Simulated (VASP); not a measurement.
Runs of VASP 6.6.1 on Fe. The structure is hexagonal, space group P6_3/mmc (No. 194). Conventional cell: a = 2.371 Å, b = 2.371 Å, c = 3.749 Å, α = 90.00°, β = 90.00°, γ = 120.00°. Fe (site symmetry -6m2) is surrounded by 12 Fe at 2.32 to 2.37 Å. This isn't the form of Fe at room conditions, which is bcc.

```tsv
cell	k mesh	gap on the mesh (eV)	pressure (GPa)
P6_3/mmc, 9.13 Å³/atom	16 × 16 × 9	none	45.8
P6_3/mmc, 10.37 Å³/atom	16 × 16 × 9	none	(a)
P6_3/mmc, 10.37 Å³/atom	24 × 24 × 13	none	-0.4
P6_3/mmc, 10.78 Å³/atom	16 × 16 × 9	none	-10.2
```

Alike in all rows: task single point; level revPBE; potentials or basis VASP PAW PBE potentials, release 64 (Fe); no spin polarisation; cutoff (eV) 520; smearing fermi-dirac 0.1 eV.

Q: Estimate the missing entries.

A: (a) -0.5.

Caveats: the PAW data sets were made with another functional, which shifts forces and pressure a little; the run has no spin polarisation; the pressure on the cell as given is tens of GPa (some runs).

A gap of «none» marks a metal or a gap under the smearing width.

Time and hardware: 4 timed runs behind this (revPBE single point; inputs of 2 atoms) took 31 s to 2 min of wall time each, on one MPI rank of Intel Xeon Platinum 8559C (Emerald Rapids). Launch command: `mpirun -np 1 vasp_std > vasp.out`. The hosts were shared with other jobs, which can slow a run.
